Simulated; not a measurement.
# Relaxing an invented Sn2Ge structure

All numbers below come from an electronic-structure code, DFT PBE, scalar-relativistic, plane waves, PAW. Cutoff 420 eV, Gaussian smearing, Γ-centred meshes. Cell and atoms relax first on a coarse mesh, the cell is then made exact in the group found at 0.06 to 0.08 Å, and last on a converged mesh; the steps can't lower the symmetry of their start. No spin polarisation.

This trial cell of Sn2Ge was written down by chemical analogy (P-3m1, No. 164). Its size is a guess.

```cif
data_structure
_symmetry_space_group_name_H-M 'P-3m1'
_symmetry_Int_Tables_number 164
_cell_length_a 4.3900
_cell_length_b 4.3900
_cell_length_c 10.7600
_cell_angle_alpha 90.000
_cell_angle_beta 90.000
_cell_angle_gamma 120.000
_cell_volume 179.59
loop_
_atom_site_label
_atom_site_type_symbol
_atom_site_symmetry_multiplicity
_atom_site_Wyckoff_symbol
_atom_site_fract_x
_atom_site_fract_y
_atom_site_fract_z
_atom_site_occupancy
Sn1 Sn 2 d 0.33333 0.66667 0.79170 1
Sn2 Sn 2 d 0.33333 0.66667 0.54170 1
Ge1 Ge 2 c 0.00000 0.00000 0.87500 1
```

Energies over the elements count from the elements' standard structures at the same level, with no fitted energy shifts. The references include grey tin.

Question: Which structure results?

Answer: The symmetry stays P-3m1 (No. 164). The volume per atom grows by 7.9 %, from 29.9 to 32.3 Å³. The shortest distance goes from 2.69 Å (Sn–Ge and Sn–Sn) to 2.51 Å (Ge–Ge). Conventional cell: a = 4.498 Å, c = 11.058 Å. Sn on its first site has 3 Ge at 2.74 Å and 1 Sn at 2.87 Å; Sn on its second site has 4 Sn at 2.81–2.87 Å; around Ge lie 1 Ge at 2.51 Å and 3 Sn at 2.74 Å.

```xyz
6
Lattice="4.4980 0.0000 0.0000 -2.2490 3.8954 0.0000 0.0000 0.0000 11.0583" Properties=species:S:1:pos:R:3 pbc="T T T"
Sn    0.0000    2.5969    8.9451
Sn    2.2490    1.2985    2.1132
Sn    0.0000    2.5969    6.0702
Sn    2.2490    1.2985    4.9881
Ge    0.0000    0.0000    9.8053
Ge    0.0000    0.0000    1.2529
```

Question: Give its energy and gap.

Answer: The formation energy is +0.04 eV/atom. The gap on the 12×12×4 mesh of the 6-atom cell is 0 eV (the bands overlap slightly).

The separate elements lie lower, so it is unstable against them.

The last run used Gaussian smearing of 0.10 eV. The zero gap may come from the functional, which often closes small gaps. A later test with randomly moved atoms came back to the same energy, though modes that don't fit the test's cell weren't probed.

Of two of the runs behind this (PBE cell relaxation; inputs of 6 atoms), the shorter took 23 s of wall time and the longer 3.6 min, on one thread of Intel Xeon at 2.7 GHz. Launch command: `dft run input.yaml --threads 1 --pin off --max-ram 2560MiB --backend cpu --events-out ev --progress --plain --runs-dir out`. The hosts were shared, and the program was a development build.
